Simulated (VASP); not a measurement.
A run of VASP 6.6.1 is set up as follows.

POSCAR

```
PdS
1.0
    0.0000000000      2.9609647500      2.9609647500
    2.9609647500      0.0000000000      2.9609647500
    2.9609647500      2.9609647500      0.0000000000
Pd S
1 1
Direct
    0.0000000000      0.0000000000      0.0000000000
    0.2500000000      0.2500000000      0.2500000000
```

The input INCAR.step1:

```
SYSTEM = PdS
ALGO = Fast
EDIFF = 1E-8
EDIFFG = -0.002
ENCUT = 600
IBRION = 2
ISIF = 3
ISMEAR = 0
LASPH = .TRUE.
LCHARG = .FALSE.
LREAL = .FALSE.
LWAVE = .FALSE.
NELM = 80
NSW = 40
PREC = Accurate
SIGMA = 0.02
```

File INCAR.step2:

```
SYSTEM = PdS
ALGO = Fast
EDIFF = 1E-8
ENCUT = 600
IBRION = 8
ISIF = 2
ISMEAR = 0
LASPH = .TRUE.
LCHARG = .FALSE.
LREAL = .FALSE.
LWAVE = .FALSE.
NELM = 80
NSW = 1
PREC = Accurate
SIGMA = 0.02
```

The input KPOINTS:

```
k-points
0
G
  6 6 6
  0 0 0
```

Potentials or basis: VASP PAW LDA potentials, release 64 (Pd, S).

Command:

```console
$ cat potpaw_LDA.64/Pd/POTCAR potpaw_LDA.64/S/POTCAR > POTCAR
$ cp INCAR.step1 INCAR
$ mpirun -np 1 vasp_std > vasp.out
$ cp CONTCAR POSCAR
$ cp INCAR.step2 INCAR
$ mpirun -np 1 vasp_std > vasp.out
```

Problem. Estimate the highest phonon frequency at Γ, LO-TO splitting left out.

Solution. 223 cm⁻¹.

Problem. Estimate the relaxed volume.

Solution. 18.61 Å³/atom.

Phonon frequencies in cm⁻¹ (negative: imaginary):
| q point | frequencies |
| --- | --- |
| (0.000, 0.000, 0.000) | 0 0 0 223 223 223 |

Caveat: the volume moved by over 15 % at a fixed basis, so the end points are rough.

Time and hardware: the LDA phonon run behind this took 97 s of wall time on one MPI rank of AMD EPYC 9R45 (Zen 5). The host was shared with other jobs, which can slow a run.
